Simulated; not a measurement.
AgF (CsCl type), relaxed with r2SCAN: 3 runs, each a construction of maximally localised Wannier functions. The symmetry is Pm-3m (No. 221, cubic); a = 2.976 Å in the conventional setting, 13.17 Å³ an atom. Ag has 8 F at 2.58 Å; F has 8 Ag at 2.58 Å. The cell comes from a prototype generator: it can be a known phase or a hypothetical one. Spin polarisation is off.

```yaml
crystal:
  lattice:
    - [2.97564, 0.00000, 0.00000]
    - [0.00000, 2.97564, 0.00000]
    - [0.00000, 0.00000, 2.97564]
  atoms:
    - { symbol: Ag, position: [0.00000, 0.00000, 0.00000] }
    - { symbol: F, position: [0.50000, 0.50000, 0.50000] }
```

Windows count from the top of the filled bands, or the Fermi level where a functional gives no gap; a dash means that no such window was set (without an outer window there is no disentanglement).

| functional | SCF mesh | trial orbitals | functions | mesh | window (eV) | frozen (eV) | Ω total (Å²) | Ω invariant (Å²) | largest spread (Å²) | least projectability | interpolation miss of the model's filled bands (eV, to the nearest computed level) |
| --- | --- | --- | --- | --- | --- | --- | --- | --- | --- | --- | --- |
| PBE | 6×6×6 | Ag d, F p | 8 | 6×6×6 | – | – | 5.97 | 5.82 | 0.77 | 0.82 | 0.050 |
| r2SCAN | 6×6×6 | Ag d, F p | 8 | 6×6×6 | – | – | 5.70 | 5.59 | 0.74 | 0.86 | 0.042 |
| HSE06 | 6×6×6 | Ag d, F p | 8 | 6×6×6 | – | – | 5.52 | 5.43 | 0.73 | 0.91 | – |

Spin-orbit coupling is left out.

Time and hardware: 3 timed runs behind this (inputs of 2 atoms) needed 4.9 s to 2.4 min of wall time each, on 4 threads of AMD EPYC (Zen 3). Launch command: `dft run input.yaml --threads 4 --pin off --max-ram 3686MiB --backend cpu --events-out ev --progress --plain --runs-dir out`. The hosts were shared with other jobs. The program was a development build.
